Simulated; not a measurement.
Computed with DFT PBE, scalar-relativistic, plane waves, PAW. All cells share a 420 eV cutoff and Γ-centred k meshes spaced at most about 0.3 Å⁻¹ (about 0.25 or finer for metals, 2π included). No spin polarisation.

Each guess is relaxed in cell and atoms at zero pressure, on a coarse mesh first where it starts far from rest and then on a converged one. The steps can't lower the symmetry of the start, but it can rise. Energies are static (0 K, no zero-point motion).

Two unrelaxed guesses for SiF:

Guess 1.

Space group P6_3/mmc (No. 194). a = 3.133 Å, b = 3.133 Å, c = 10.323 Å, α = 90.00°, β = 90.00°, γ = 120.00°
```
atom  site  symmetry       x       y       z
  Si    4f       3m. 0.6667  0.3333  0.1250
   F    2a      -3m. 0.0000  0.0000  0.0000
   F    2c      -6m2  0.3333  0.6667  0.2500
```

Guess 2.

Space group Pm-3m (No. 221). a = 3.187 Å, b = 3.187 Å, c = 3.187 Å, α = 90.00°, β = 90.00°, γ = 90.00°
```csv
atom,site,symmetry,x,y,z
Si,1b,m-3m,0.5000,0.5000,0.5000
F,1a,m-3m,0.0000,0.0000,0.0000
```

**Question.** Where do they end, and which end is lower?

**Answer.** Guess 1 ends lower, by 0.33 eV/atom. Guess 1: P6_3/mmc at 11.0 Å³/atom → P6_3/mmc at 14.1 Å³/atom; Guess 2: Pm-3m at 16.2 Å³/atom → Pm-3m (caesium chloride type) at 13.9 Å³/atom. Counting F atoms around Si (those within 1.25 times the shortest such distance or 1.15 times the sum of covalent radii; the shortest distance is added where it is long for a bond), the end of guess 1 has Si 7 from 2.4 Å and the end of guess 2 has Si 8 from 2.6 Å. The end of guess 1 holds Si–Si pairs (shortest 2.49 Å); in the end of guess 2 the shortest Si–Si distance is 3.03 Å. End of guess 1. Conventional cell: a = 4.028 Å, c = 8.056 Å. Si has 3 F at 2.45 Å, 1 Si at 2.49 Å, 4 F at 2.64–2.78 Å and 3 Si at 2.79 Å; F on a site of symmetry -3m is surrounded by 6 Si at 2.45 Å and 6 F at 3.08 Å (long contacts); F on a site of symmetry -6m2 is surrounded by 8 Si at 2.64–2.78 Å and 6 F at 3.08 Å (long contacts). End of guess 2. Conventional cell: a = 3.029 Å. Si is surrounded by 8 F at 2.62 Å and 6 Si at 3.03 Å; F is surrounded by 8 Si at 2.62 Å and 6 F at 3.03 Å (long contacts).

Ends held by symmetry can be saddle points. Neither end is the lowest form computed: that has space group Pmma (No. 51) and lies 0.63 eV/atom below the better end. In Pm-3m an odd number of electrons in the primitive cell allows no gap without spin; a larger cell or a magnetic state could open one. Some structure types and database cells were kept out of the candidates from the start, so a known form may be missing.
